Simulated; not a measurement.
# What a trial cell of B₃W relaxes into

Method: DFT PBE, scalar-relativistic, plane waves, PAW. Cutoff 420 eV, Γ-centred k mesh, Gaussian smearing, no spin polarisation in the final step.

B₃W was placed on the A15 structure type (Pm-3n, No. 223), with W in place of Si, B in place of Cr, at a guessed volume.

```
B W
1.0
     4.18797    0.00000    0.00000
     0.00000    4.18797    0.00000
     0.00000    0.00000    4.18797
B W
6 2
Direct
  0.00000 0.50000 0.25000
  0.00000 0.50000 0.75000
  0.25000 0.00000 0.50000
  0.75000 0.00000 0.50000
  0.50000 0.75000 0.00000
  0.50000 0.25000 0.00000
  0.00000 0.00000 0.00000
  0.50000 0.50000 0.50000
```

Cell and atoms relax at zero pressure; the relaxation can't lower the symmetry of the start. After a coarse first stage the cell is made exact in the group found at 0.06 Å.

The zero of energy is the elements' standard structures at the same level; no fitted shifts are applied.

**Question.** Describe the relaxed structure.

**Answer.** It keeps Pm-3n (No. 223). The result has the A15 structure. Conventional cell: a = 4.162 Å. B is coordinated by 2 B at 2.08 Å, 4 W at 2.33 Å and 8 B at 2.55 Å; around W lie 12 B at 2.33 Å.

```cif
data_structure
_symmetry_space_group_name_H-M 'Pm-3n'
_symmetry_Int_Tables_number 223
_cell_length_a 4.1622
_cell_length_b 4.1622
_cell_length_c 4.1622
_cell_angle_alpha 90.000
_cell_angle_beta 90.000
_cell_angle_gamma 90.000
_cell_volume 72.11
loop_
_atom_site_label
_atom_site_type_symbol
_atom_site_symmetry_multiplicity
_atom_site_Wyckoff_symbol
_atom_site_fract_x
_atom_site_fract_y
_atom_site_fract_z
_atom_site_occupancy
B1 B 6 c 0.00000 0.50000 0.25000 1
W1 W 2 a 0.00000 0.00000 0.00000 1
```

**Question.** What are its volume, energy, density and gap?

**Answer.** The volume per atom is 9.01 Å³ and the density is 9.96 g/cm³. The energy over the elements is 0.86 eV/atom. The gap on the 10×10×10 mesh is 0 eV (a metal).

The final run used a 10×10×10 mesh on its 8-atom cell and 0.10 eV smearing. For metals, differences of a few meV/atom aren't resolved. Spin–orbit coupling is left out. A later test with randomly moved atoms lowered the energy by 807 meV/atom on a coarse mesh, so it isn't stable against such moves and is likely a saddle point held by symmetry.

Cost: 6 runs of about 11 core-minutes in all, on Intel Xeon 6975P-C (Granite Rapids) (shared hosts).